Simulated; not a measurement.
# BaClBr: the cell at several levels of theory

One table from this session's results is given with a row withheld; the runs are named, their logs left out.

Program: an electronic-structure code. PAW datasets, plane waves, zero pressure. No spin polarisation and no zero-point or thermal motion; the cell was built from a prototype and may be hypothetical.

**The cell**

In-plane lattice: a = 4.657 Å, b = 4.657 Å, γ = 120.0°; thickness between the outer nuclei 3.78 Å. Around Ba lie 3 Br at 3.29 Å and 3 Cl at 3.29 Å; around Cl lie 3 Ba at 3.29 Å; around Br lie 3 Ba at 3.29 Å.

Structure file:

```
Ba Cl Br
1.0
     4.65651    0.00000    0.00000
    -2.32825    4.03265    0.00000
     0.00000    0.00000   18.00000
Ba Cl Br
1 1 1
Cartesian
  0.0000 0.0000 9.0000
  0.0000 2.6884 10.8921
  2.3283 1.3442 7.1079
```
The sheet repeats along a and b alone.

The first run:

input.yaml reads:

```yaml
crystal:
  lattice:
    - [4.65650518, 0.0, 0.0]
    - [-2.32825259, 4.0326517787, 0.0]
    - [0.0, 0.0, 18.0]
  atoms:
    - { symbol: Ba, position: [0.0, 0.0, 0.5] }
    - { symbol: Cl, position: [0.3333333333, 0.6666666667, 0.6051175074] }
    - { symbol: Br, position: [0.6666666667, 0.3333333333, 0.3948824926] }
  periodic: [true, true, false]
kpoints:
  mp_grid: { grid: [6, 6, 1] }
hamiltonian:
  xc: pbe
scf:
  occupations: { method: fermi_dirac, width: 0.02 }
relax:
  f_tol: 0.005
  cell: {}
output:
  write_density: true
  write_potential: true
  elf: true
  volumetric_format: npy
```

Run with:

```
$ dft run input.yaml --threads 4 --pin off --max-ram 5529MiB --backend cpu --events-out ev --progress --plain --runs-dir out
```

Steps of the session up to this table: PBE: cell and atoms; Relaxation with r2SCAN; Relaxation with PBEsol; Relaxation with LDA; Relaxation with HSE06.

One table of the session follows, with a row left open; its other results are not shown here.

It belongs to the step «The cells side by side». 

| level | a (Å) | area (Å²/atom) |
| --- | --- | --- |
| PBE | 4.866 | 6.836 |
| r2SCAN | 4.862 | 6.825 |
| PBEsol | 4.792 | 6.628 |
| LDA | 4.727 | 6.451 |
| HSE06 | ? | ? |

**Question.** Estimate the row for HSE06.

As computed: a (Å): 4.862; area (Å²/atom): 6.823.

From the start to the first minimum the area moved by +9.2 %. The area runs from LDA (least) to PBE (most), a spread of 6.0 %, or 2.9 % in length if all axes shared it alike.

Limits of these values: Warnings in the runs' records: slab cell height set, xc potential rough in thin density.

Wall times with 3 atoms in the input: PBEsol relaxation, 22 s; LDA relaxation, 24 s; PBE relaxation, 32 s; r2SCAN relaxation, 41 s; HSE06 relaxation, 9.1 min. They ran on 4 threads of AMD EPYC (Zen 3). This isn't a like-for-like benchmark. The hosts were shared, and the program was a development build.
